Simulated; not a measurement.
## CaIn2P2: relaxation

Run with:

```bash
dft run input.yaml --threads 2 --pin off --max-ram 3584MiB --backend cpu --events-out ev --progress --plain --runs-dir out
```

Input:

```yaml
crystal:
  lattice:
    - [4.12927, 0.0, 0.0]
    - [-2.064635, 3.576056, 0.0]
    - [0.0, 0.0, 17.645109]
  atoms:
    - { symbol: In, position: [0.33333, 0.66667, 0.17198] }
    - { symbol: In, position: [0.66667, 0.33333, 0.67198] }
    - { symbol: In, position: [0.33333, 0.66667, 0.32802] }
    - { symbol: In, position: [0.66667, 0.33333, 0.82802] }
    - { symbol: P, position: [0.33333, 0.66667, 0.60362] }
    - { symbol: P, position: [0.66667, 0.33333, 0.10362] }
    - { symbol: P, position: [0.33333, 0.66667, 0.89638] }
    - { symbol: P, position: [0.66667, 0.33333, 0.39638] }
    - { symbol: Ca, position: [0.0, 0.0, 0.0] }
    - { symbol: Ca, position: [0.0, 0.0, 0.5] }
  symmetry: { tolerance: 0.0003 }
kpoints:
  mp_grid: { grid: [7, 7, 2], shift: [0, 0, 0] }
magnetization:
  spin_polarized: false
scf:
  occupations: { method: gaussian, width: 0.1834 }
  lower_state_search: "off"
hamiltonian:
  pseudopotentials: { kind: paw }
  xc: pbe
basis:
  ecutwfc: 420
  fft_grid_basis: typed
relax:
  max_steps: 60
  cell: { p_target: 0.0 }
output:
  forces: true
  stress: true
  eigenvalues: true
  bader: true
  populations: true
  elf: true
  write_potential: true
  volumetric_format: npy
  dos:
    e_range: [-12, 8]
    de: 0.05
    projected: { site_lists: { Ca: [Ca], In: [In], P: [P] } }
checkpoint:
  read: saved_state
```

Origin of the cell: a known structure type with other elements, at an estimated volume, so it need not be a known compound.

The saved state is a converged single point of the same cell.

Steps («new basis» is an SCF on plane waves selected anew at the same cell):

```tsv
step	ΔF (meV/atom)	max force component (eV/Å)	P (GPa)	volume (Å³)	SCF iterations	step was
1	0.0	0.584	-1.52	260.56	6	accepted
2	2.9	0.777	0.69	251.59	6	rejected
3	-8.9	0.047	-0.17	253.77	9	accepted
4	-9.1	0.039	-0.03	253.20	6	accepted
5	-9.2	0.002	-0.01	253.03	6	accepted
6	-9.0	0.003	-0.01	253.03	6	new basis
```

Step 1, with forces in eV/Å:

```xyz
10
Lattice="4.129 0.000 0.000 -2.065 3.576 0.000 0.000 0.000 17.645" Properties=species:S:1:pos:R:3:forces:R:3 pbc="T T T" step=1
In    0.000    2.384    3.035    0.000    0.000   -0.584
In    2.065    1.192   11.857    0.000    0.000   -0.584
In    0.000    2.384    5.788    0.000    0.000    0.584
In    2.065    1.192   14.611    0.000    0.000    0.584
P     0.000    2.384   10.651    0.000    0.000    0.020
P     2.065    1.192    1.828    0.000    0.000    0.020
P     0.000    2.384   15.817    0.000    0.000   -0.020
P     2.065    1.192    6.994    0.000    0.000   -0.020
Ca    0.000    0.000    0.000    0.000    0.000    0.000
Ca    0.000    0.000    8.823    0.000    0.000    0.000
```

Step 3, with forces in eV/Å:

```xyz
10
Lattice="4.073 0.000 0.000 -2.036 3.527 0.000 0.000 0.000 17.664" Properties=species:S:1:pos:R:3:forces:R:3 pbc="T T T" step=3
In    0.000    2.352    2.995    0.000    0.000    0.047
In    2.036    1.176   11.827    0.000    0.000    0.047
In    0.000    2.352    5.837    0.000    0.000   -0.047
In    2.036    1.176   14.669    0.000    0.000   -0.047
P     0.000    2.352   10.626    0.000    0.000    0.024
P     2.036    1.176    1.794    0.000    0.000    0.024
P     0.000    2.352   15.870    0.000    0.000   -0.024
P     2.036    1.176    7.038    0.000    0.000   -0.024
Ca    0.000    0.000    0.000    0.000    0.000    0.000
Ca    0.000    0.000    8.832    0.000    0.000    0.000
```

Step 4, with forces in eV/Å:

```xyz
10
Lattice="4.081 0.000 0.000 -2.041 3.535 0.000 0.000 0.000 17.552" Properties=species:S:1:pos:R:3:forces:R:3 pbc="T T T" step=4
In    0.000    2.356    2.975    0.000    0.000    0.039
In    2.041    1.178   11.751    0.000    0.000    0.039
In    0.000    2.356    5.801    0.000    0.000   -0.039
In    2.041    1.178   14.577    0.000    0.000   -0.039
P     0.000    2.356   10.564    0.000    0.000   -0.016
P     2.041    1.178    1.788    0.000    0.000   -0.016
P     0.000    2.356   15.764    0.000    0.000    0.016
P     2.041    1.178    6.988    0.000    0.000    0.016
Ca    0.000    0.000    0.000    0.000    0.000    0.000
Ca    0.000    0.000    8.776    0.000    0.000    0.000
```

Step 6, with forces in eV/Å:

```xyz
10
Lattice="4.077 0.000 0.000 -2.039 3.531 0.000 0.000 0.000 17.574" Properties=species:S:1:pos:R:3:forces:R:3 pbc="T T T" step=6
In    0.000    2.354    2.982    0.000    0.000    0.003
In    2.039    1.177   11.769    0.000    0.000    0.003
In    0.000    2.354    5.805    0.000    0.000   -0.003
In    2.039    1.177   14.592    0.000    0.000   -0.003
P     0.000    2.354   10.577    0.000    0.000    0.000
P     2.039    1.177    1.789    0.000    0.000    0.000
P     0.000    2.354   15.785    0.000    0.000    0.000
P     2.039    1.177    6.998    0.000    0.000    0.000
Ca    0.000    0.000    0.000    0.000    0.000    0.000
Ca    0.000    0.000    8.787    0.000    0.000    0.000
```

* Free energy lowered by: 9.0 meV/atom
* Volume change: -2.89 %
* Final pressure: -0.01 GPa
* Relaxation steps listed: 6
* Gap on the mesh: 0.46 eV

Caveats: the relaxation held the start's symmetry, so the end may be a saddle point; wide smearing.

The run took 88 s on 2 threads of Arm Neoverse V1 (shared host), peak memory 0.67 GiB, from a saved density.
